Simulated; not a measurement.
All numbers below come from DFT PBE, scalar-relativistic, plane waves, PAW. All cells share a 420 eV cutoff and Γ-centred k meshes spaced about 0.3 Å⁻¹ or finer (0.25 for metals, 2π included). No spin polarisation.

All energies are static (0 K, no zero-point motion).

Compare these two cells of BeCd₄Te, each relaxed at this level.

A.

```xyz
6
Lattice="3.8080 0.0000 0.0000 -1.9040 3.2978 0.0000 0.0000 0.0000 11.6342" Properties=species:S:1:pos:R:3 pbc="T T T"
Be    0.0000    2.1985    0.9864
Cd    1.9040    1.0993    2.8097
Cd    0.0000    0.0000    4.9184
Cd    0.0000    2.1985    6.9915
Cd    1.9040    1.0993    9.0523
Te    0.0000    0.0000   11.6218
```

B.

```xyz
12
Lattice="3.8746 0.0000 0.0000 0.0000 3.8746 0.0000 0.0000 0.0000 21.1736" Properties=species:S:1:pos:R:3 pbc="T T T"
Be    1.9373    1.9373    0.0000
Be    0.0000    0.0000    0.0000
Cd    1.9373    0.0000    5.1871
Cd    1.9373    0.0000    8.3163
Cd    0.0000    1.9373    6.5323
Cd    0.0000    1.9373    9.7330
Cd    1.9373    0.0000   14.6413
Cd    1.9373    0.0000   11.4406
Cd    0.0000    1.9373   15.9865
Cd    0.0000    1.9373   12.8572
Te    1.9373    0.0000   19.6276
Te    0.0000    1.9373    1.5460
```

**Question.** Which is lower in energy, and by how much?

**Answer.** B is lower, by 71 meV/atom. A has space group P3m1 (No. 156), 24.4 Å³/atom and no gap on its mesh; B has space group P4/nmm (No. 129), 26.5 Å³/atom and no gap. Counting Be or Cd atoms around Te (for each partner element, those within 1.25 times its shortest distance or 1.15 times the sum of covalent radii, where it is the nearest in units of that sum or under 1.3; a plus sign parts groups by distance over the sum of covalent radii), A has Te 3+6 and B has Te 4. Both come from trial cells of a structure search.

Spin–orbit coupling, which can matter for Te, is left out. Cells relaxed within their symmetry can be saddle points.

Wall time of the runs, where recorded: PBE cell relaxation (2 runs, 6 to 12 atoms), 3.5 to 5.1 min each on one thread; PBE phonon run, 11 min on 3 threads. They ran on Intel Xeon 6975P-C (Granite Rapids). Launch command of the longest: `dft run input.yaml --threads 3 --pin off --max-ram 7680MiB --backend cpu --events-out ev --progress --plain --runs-dir out`. This isn't a like-for-like benchmark. The hosts were shared, and the program was a development build.
